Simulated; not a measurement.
The elements of this relaxed trial crystal are hidden behind letters.

```
lattice vectors (Å)
   2.8917   -1.7740    0.0000
   2.8917    1.7740    0.0000
  -2.1106    0.0000    5.3675
fractional positions
X 0.1686 0.3422 0.2518
X 0.6578 0.8314 0.7482
Z 0.0302 0.2286 0.8750
Z 0.7714 0.9698 0.1250
Z 0.4840 0.7683 0.3671
Z 0.2317 0.5160 0.6329
Z 0.7653 0.2347 0.5000
```

Method: DFT PBE, scalar-relativistic, plane waves, PAW. Cutoff 420 eV, Γ-centred 10×10×6 mesh (7-atom cell), Gaussian smearing of 0.10 eV, no spin polarisation.

* Space group: C2 (No. 5)
* Conventional cell: a = 5.783 Å, b = 3.548 Å, c = 5.768 Å, β = 111.5°
* Volume per atom: 7.87 Å³
* Density: 10.92 g/cm³
* Energy over the elements: −0.30 eV/atom
* Gap on the 10×10×6 mesh of the 7-atom cell: 0 eV (a metal)

Energies are uncorrected and count from the elements' standard states at the same level.

Question: X is a d-block element of period 6 and Z is an s-block element of period 1. Which elements are they?

Answer: X = Hf, Z = H, so the formula is Hf2H5. Density times volume gives a mean mass of 10.92 × 7.87/1.6605 = 51.8 u per atom, and this set has 51.7 u. Among the elements that the hints allow, only these give it. Hf has 8 H at 1.96–2.15 Å, 1 H at 2.29 Å, 1 H at 2.46 Å, 1 H at 2.80 Å and 10 Hf at 3.20–3.39 Å; around H on a site of symmetry 1 lie 4 Hf at 2.02–2.15 Å, 1 H at 2.07 Å and 6 H at 2.29–2.52 Å; H on a second site of symmetry 1 has 1 H at 1.90 Å, 3 Hf at 1.96–2.06 Å, 1 H at 2.04 Å, 1 Hf at 2.29 Å and 7 H at 2.29–2.52 Å; 1 more site not described.

Spin–orbit coupling, which can matter for Hf, is left out. The cell is a metal run without spin; a magnetic state may lie lower. A later test with randomly moved atoms came back to the same energy, though modes that don't fit the test's cell weren't probed.

Cost: of two of the runs behind this (PBE cell relaxation; inputs of 7 atoms), the shorter needed 1.9 min of wall time and the longer 5.2 min, on one thread of Intel Xeon at 2.7 GHz. Launch command: `dft run input.yaml --threads 1 --pin off --max-ram 2560MiB --backend cpu --events-out ev --progress --plain --runs-dir out`. The hosts were shared, and the program was a development build.
